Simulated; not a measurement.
# Mg started at a second open point in zincblende AlP, 65 atoms, charge 0

Method: DFT, PBEsol, PAW, plane waves.

Command:

```sh
dft run in.yaml --threads 8 --pin off --max-ram 118750MiB --runs-dir r --events-out ev --progress --plain --backend cuda --devices 0,
```

The input less its lattice and atoms:

```yaml
crystal:
  symmetry: { detect: false }
kpoints:
  mp_grid: { grid: [1, 1, 1], shift: [0.25, 0.25, 0.25] }
hamiltonian:
  xc: pbesol
scf:
  occupations: { method: fermi_dirac, width: 0.01 }
relax:
  f_tol: 0.03
  max_steps: 80
  escape_saddle: false
  adjacent_minimum: "off"
output:
  forces: true
  eigenvalues: true
  populations: true
```

Start:

```xyz
65
Lattice="10.9400 0.0000 0.0000 0.0000 10.9400 0.0000 0.0000 0.0000 10.9400" Properties=species:S:1:pos:R:3 pbc="T T T"
Al   10.9387    0.0088    0.0094
Al    0.0139    0.0004    5.4466
Al   10.9193    5.4512    0.0236
Al   10.9201    5.4615    5.4578
Al    5.5141    0.0309    0.0006
Al    5.4407   10.9239    5.4567
Al    5.4463    5.4564   10.9386
Al    5.4735    5.4763    5.4569
Al    2.7200    2.7300    0.0154
Al    2.7504    2.6662    5.4766
Al    2.7374    8.1840   10.9373
Al    2.7332    8.1920    5.4867
Al    8.2728    2.7261    0.0008
Al    8.2203    2.7567    5.4840
Al    8.1867    8.2028   10.9162
Al    8.1620    8.2117    5.4871
Al    2.7532   10.9370    2.7446
Al    2.7136   10.9360    8.2019
Al    2.7321    5.4773    2.7161
Al    2.7349    5.4698    8.2010
Al    8.2177   10.9252    2.7660
Al    8.2117   10.9336    8.1839
Al    8.1986    5.4965    2.7646
Al    8.2305    5.4480    8.1685
Al   10.9034    2.7321    2.7386
Al    0.0004    2.7608    8.2189
Al   10.9365    8.2048    2.7411
Al    0.0114    8.2123    8.2260
Al    5.4604    2.7447    2.7601
Al    5.4661    2.7554    8.1945
Al    5.4459    8.2165    2.7151
Al    5.4575    8.2193    8.2252
P     1.3519    1.3856    1.3746
P     1.3560    1.3602    6.8339
P     1.3485    6.8372    1.3659
P     1.3765    6.7978    6.8706
P     6.8404    1.3429    1.3182
P     6.8441    1.3711    6.8357
P     6.8596    6.8410    1.3580
P     6.8488    6.8216    6.8194
P     4.0945    4.1280    1.3816
P     4.0645    4.0802    6.8845
P     4.0924    9.5843    1.3286
P     4.0784    9.5963    6.8132
P     9.5559    4.0837    1.3619
P     9.5657    4.0909    6.8536
P     9.5987    9.5068    1.3398
P     9.5813    9.5729    6.8608
P     4.1094    1.3782    4.0756
P     4.1176    1.3771    9.5783
P     4.0933    6.8239    4.1025
P     4.0918    6.8430    9.5918
P     9.5489    1.3670    4.0976
P     9.5706    1.4000    9.5839
P     9.5679    6.8769    4.1023
P     9.5699    6.8473    9.5803
P     1.3613    4.1381    4.1149
P     1.3729    4.0922    9.5734
P     1.3576    9.5839    4.0858
P     1.3762    9.5724    9.5553
P     6.8169    4.0879    4.1261
P     6.8234    4.1340    9.5723
P     6.8565    9.5469    4.1106
P     6.8022    9.5627    9.5662
Mg    5.4536    5.4577    8.1814
```

Steps:

```csv
step,energy less the first (eV),largest force component (eV/Å)
start,0.000,1.794
1,-0.923,0.534
2,-1.042,0.112
3,-1.061,0.050
4,-1.065,0.017
```

A structure on the way, about -0.92 eV from the start:

```xyz
65
Lattice="10.9400 0.0000 0.0000 0.0000 10.9400 0.0000 0.0000 0.0000 10.9400" Properties=species:S:1:pos:R:3 pbc="T T T"
Al   10.9389    0.0043    0.0176
Al    0.0001   10.9351    5.4481
Al   10.9222    5.4678    0.0197
Al   10.9396    5.4601    5.4483
Al    5.4869    0.0201    0.0153
Al    5.4552   10.9353    5.4628
Al    5.4555    5.4621    0.0803
Al    5.4743    5.4867    5.3582
Al    2.7127    2.7145    0.0143
Al    2.6991    2.6638    5.4352
Al    2.6916    8.2257    0.0386
Al    2.7245    8.2029    5.4716
Al    8.2733    2.6772    0.0379
Al    8.2214    2.7226    5.4658
Al    8.2069    8.2120    0.0057
Al    8.2195    8.2434    5.4245
Al    2.7243   10.9278    2.7401
Al    2.7198   10.9356    8.2056
Al    2.7239    5.4651    2.7258
Al    2.6405    5.4785    8.1953
Al    8.2173   10.9397    2.7477
Al    8.2132   10.9370    8.1855
Al    8.2087    5.4926    2.7424
Al    8.3043    5.4650    8.1849
Al   10.9279    2.7209    2.7307
Al   10.9394    2.7361    8.2175
Al   10.9268    8.2137    2.7288
Al   10.9363    8.2180    8.2235
Al    5.4664    2.7319    2.7399
Al    5.4571    2.6452    8.2104
Al    5.4582    8.2118    2.7223
Al    5.4603    8.2937    8.2199
P     1.3618    1.3635    1.3807
P     1.3508    1.3557    6.8426
P     1.3524    6.8327    1.3822
P     1.3399    6.8527    6.8323
P     6.8343    1.3552    1.3676
P     6.8512    1.3565    6.8223
P     6.8543    6.8541    1.3752
P     6.8708    6.8545    6.7999
P     4.0800    4.0902    1.3869
P     4.0723    4.0778    6.8460
P     4.1014    9.5818    1.3637
P     4.0804    9.5926    6.8153
P     9.5634    4.1007    1.3770
P     9.5901    4.0796    6.8220
P     9.5752    9.5709    1.3663
P     9.5787    9.5735    6.8450
P     4.1087    1.3633    4.0814
P     4.0835    1.3490    9.6012
P     4.0755    6.8575    4.0795
P     4.0736    6.8629    9.6075
P     9.5725    1.3657    4.0934
P     9.5788    1.3618    9.5721
P     9.5848    6.8470    4.0995
P     9.5792    6.8580    9.5932
P     1.3641    4.1050    4.1014
P     1.3511    4.0923    9.5956
P     1.3552    9.5691    4.0981
P     1.3649    9.5841    9.5701
P     6.8582    4.0819    4.0899
P     6.8507    4.0969    9.5918
P     6.8325    9.5809    4.0947
P     6.8463    9.5893    9.5893
Mg    5.4678    5.4757    8.1911
```

End:

```xyz
65
Lattice="10.9400 0.0000 0.0000 0.0000 10.9400 0.0000 0.0000 0.0000 10.9400" Properties=species:S:1:pos:R:3 pbc="T T T"
Al    0.0052    0.0089   10.9366
Al   10.9354   10.9393    5.4555
Al    0.0024    5.4698    0.0004
Al    0.0033    5.4741    5.4500
Al    5.4662    0.0060    0.0006
Al    5.4704    0.0082    5.4495
Al    5.4852    5.4910    0.1000
Al    5.4857    5.4901    5.3258
Al    2.7226    2.7240    0.0088
Al    2.6672    2.6691    5.4057
Al    2.6497    8.2385    0.0345
Al    2.7226    8.2119    5.4609
Al    8.2366    2.6498    0.0354
Al    8.2104    2.7240    5.4610
Al    8.2037    8.2054    0.0022
Al    8.2360    8.2387    5.3878
Al    2.7170   10.9392    2.7342
Al    2.7114    0.0080    8.2089
Al    2.7116    5.4741    2.7422
Al    2.5872    5.4902    8.2246
Al    8.1984    0.0089    2.7438
Al    8.2022    0.0060    8.2049
Al    8.2020    5.4695    2.7411
Al    8.3012    5.4908    8.2241
Al   10.9358    2.7191    2.7348
Al    0.0038    2.7130    8.2096
Al    0.0054    8.2003    2.7444
Al    0.0026    8.2038    8.2057
Al    5.4708    2.7129    2.7430
Al    5.4869    2.5882    8.2257
Al    5.4669    8.2039    2.7416
Al    5.4855    8.3039    8.2247
P     1.3657    1.3683    1.3735
P     1.3559    1.3587    6.8431
P     1.3528    6.8280    1.3817
P     1.3451    6.8608    6.8160
P     6.8255    1.3547    1.3823
P     6.8585    1.3475    6.8161
P     6.8599    6.8620    1.3973
P     6.8702    6.8725    6.8027
P     4.0948    4.0965    1.3900
P     4.0705    4.0715    6.8089
P     4.0986    9.5691    1.3656
P     4.0942    9.5945    6.8324
P     9.5670    4.1004    1.3654
P     9.5913    4.0966    6.8333
P     9.5777    9.5800    1.3761
P     9.5670    9.5690    6.8371
P     4.1043    1.3587    4.0946
P     4.0776    1.3474    9.5970
P     4.0776    6.8608    4.0837
P     4.0643    6.8726    9.6088
P     9.5749    1.3683    4.1043
P     9.5835    1.3547    9.5642
P     9.5830    6.8279    4.0913
P     9.5985    6.8619    9.5984
P     1.3564    4.1076    4.0949
P     1.3456    4.0800    9.5966
P     1.3659    9.5776    4.1045
P     1.3530    9.5863    9.5639
P     6.8581    4.0800    4.0841
P     6.8706    4.0667    9.6092
P     6.8255    9.5864    4.0913
P     6.8596    9.6011    9.5980
Mg    5.4661    5.4690    8.2048
```

The run converged.

Time: 8.8 s of wall time on one NVIDIA GB300 with 8 processor threads, on a host shared with other runs; peak host memory 1.9 GiB.

(1) How much energy did the relaxation gain, and which atom moved most?

The run had no spin, and a state with a moment may lie lower. The one k point has no symmetry partners, which can distort the end along one axis.

Answers

(1) 1.07 eV in 4 steps, from a start with small random displacements (neighbours that lie too close to an added atom are first pushed off); atom 30 (Al) moved 0.17 Å, the median atom 0.04 Å (drift of the whole cell removed).
